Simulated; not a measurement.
The calculation used an electronic-structure code, DFT PBE, scalar-relativistic, plane waves, PAW. Cutoff 420 eV, Γ-centred meshes of about 0.25 Å⁻¹ or finer for metals and 0.3 Å⁻¹ for insulators (2π included), Gaussian smearing. No spin polarisation.

Relaxed structures of Ba2Tl3C, with energies over the first row. Coordination counts Ba or Tl atoms around C (for each partner element, those within 1.25 times its shortest distance or 1.15 times the sum of covalent radii, where it is the nearest in units of that sum or under 1.3; a plus sign parts groups by distance over the sum of covalent radii).

```json
{"#": "1", "form": "Immm", "sites": "Ba 4j; Tl 4j, 2b; C 2c", "V (Å³/atom)": "32.2", "coordination": "C 6", "ΔE (meV/atom)": "0"}
{"#": "2", "form": "P3m1", "sites": "Ba 1b, 1b; Tl 1c, 1c, 1a; C 1a", "V (Å³/atom)": "32.0", "coordination": "C 3+3", "ΔE (meV/atom)": "72"}
{"#": "3", "form": "Pmm2", "sites": "Ba 1c, 1a; Tl 1b, 1b, 1d; C 1d", "V (Å³/atom)": "32.7", "coordination": "C 5+4", "ΔE (meV/atom)": "136"}
```

A further structure, relaxed alike:

Space group C2/m (No. 12). a = 6.458 Å, b = 6.595 Å, c = 9.646 Å, α = 90.00°, β = 105.16°, γ = 90.00°
```json
{"atom": "Ba", "site": "4i", "symmetry": "m", "x": "0.0760", "y": "0.0000", "z": "0.2242"}
{"atom": "Tl", "site": "2b", "symmetry": "2/m", "x": "0.5000", "y": "0.0000", "z": "0.0000"}
{"atom": "Tl", "site": "4i", "symmetry": "m", "x": "0.3584", "y": "0.0000", "z": "0.6051"}
{"atom": "C", "site": "2c", "symmetry": "2/m", "x": "0.0000", "y": "0.0000", "z": "0.5000"}
```

**Question.** Where does it fall in the ranking, and at what energy?

**Answer.** It falls between rows 2 and 3, 116 meV/atom above row 1, with space group C2/m (No. 12) and 33.0 Å³/atom. Counting Ba or Tl atoms around C, this cell has C 4 and row 1 has C 6. Around Ba lie 1 C at 2.83 Å, 9 Tl at 3.59–3.91 Å, 1 Ba at 4.18 Å and 4 Ba at 4.61 Å; around Tl on a site of symmetry 2/m lie 2 Tl at 3.68 Å and 8 Ba at 3.78–3.91 Å; Tl on a site of symmetry m is surrounded by 1 C at 2.27 Å, 1 Tl at 3.07 Å, 5 Ba at 3.59–3.66 Å, 2 C at 3.64 Å and 1 Tl at 3.68 Å; C is surrounded by 2 Tl at 2.27 Å and 2 Ba at 2.83 Å.

Even the lowest cell shown lies +0.17 eV/atom against the elements' standard structures at this level. The k mesh leaves some 4 meV/atom of noise in the energy of each metallic cell. Spin–orbit coupling, which can matter for Tl, is left out. Cells relaxed within their symmetry can be saddle points. Some candidate types were left out of the draw beforehand, so a known form may be missing.

Wall times, where recorded: PBE cell relaxation (4 runs, 6 atoms), 5 to 11 min each on one thread; PBE phonon run, 15 min on 3 threads. They ran on Arm Neoverse V1. Launch command of the longest: `dft run input.yaml --threads 3 --pin off --max-ram 7680MiB --backend cpu --events-out ev --progress --plain --runs-dir out`. This isn't a like-for-like benchmark. The hosts were shared with other jobs. The program was a development build.
